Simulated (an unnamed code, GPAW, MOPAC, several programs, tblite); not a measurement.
**WSeTe (Janus 1T monolayer) from semi-empirical methods to plane-wave DFT**

WSeTe (Janus 1T monolayer), relaxed with r2SCAN in the unnamed code, was computed with several methods. The sheet's in-plane cell has a = 3.412 Å, b = 3.412 Å (γ = 120.0°), and its outermost atoms lie 3.52 Å apart along the normal. W has 3 Se at 2.54 Å and 3 Te at 2.75 Å; Se has 3 W at 2.54 Å; Te has 3 W at 2.75 Å. (Calculated; spin-unpolarised; the phase may be known or hypothetical.)

```cif
data_structure
_symmetry_space_group_name_H-M 'P 1'
_symmetry_Int_Tables_number 1
_cell_length_a 3.4124
_cell_length_b 3.4124
_cell_length_c 30.9364
_cell_angle_alpha 90.000
_cell_angle_beta 90.000
_cell_angle_gamma 120.000
_cell_volume 311.97
loop_
_atom_site_label
_atom_site_type_symbol
_atom_site_fract_x
_atom_site_fract_y
_atom_site_fract_z
_atom_site_occupancy
W1 W 0.00000 0.00000 0.29431 1
Se1 Se 0.33333 0.66667 0.34614 1
Te1 Te 0.66667 0.33333 0.23231 1
```
Two periodic directions, a and b.

Gaps and times are for a single point on this cell. Times are rough, from shared hosts (Arm Neoverse V2), and each method has its own mesh and cell size. PM7 (MOPAC) and PM6 (MOPAC): levels, charges or heat of formation failed a check of plausibility, so no values are given. PM6 (MOPAC), PM7 (MOPAC), GFN1-xTB (tblite), GFN2-xTB (tblite) treat a cluster of cells at its zone centre, which samples few k points: where these miss a band edge, the gap comes out too large for that reason alone. Gaps from k meshes are read at a limited set of points (mesh, symmetry points, PBE's band edges), so each method's own least gap may be somewhat smaller. xTB and the PM methods were fitted mostly to molecules, and can miss a solid's gap by electronvolts. Minimal bases can be far off for gaps. d marks a direct gap, i an indirect one (no mark: not told apart), a dash a value that wasn't computed or didn't pass its checks.

```csv
method,kind,gap (eV),atoms computed,processor time
GFN1-xTB (tblite),tight binding,0.36,27,
GFN2-xTB (tblite),tight binding,0,27,
light PBE (260 eV and a coarse mesh),light plane-wave,0.01,3,4.7 s
PBE/single zeta (GPAW),small basis,overlap 0.06,3,
PBE,semilocal,0.01,3,18 s
PM7 (MOPAC),semi-empirical,–,27,
PM6 (MOPAC),semi-empirical,–,27,
r2SCAN,semilocal,0,3,44 s
```

With PBE and r2SCAN the bands overlap or touch, or nearly. Semilocal functionals can close a real gap, so this doesn't show a metal; small gaps of other methods may in turn close between the points read or with spin-orbit coupling, and the solid may be a semimetal.

Spin-orbit coupling is left out, which matters wherever the heavy atoms make up the band edges.
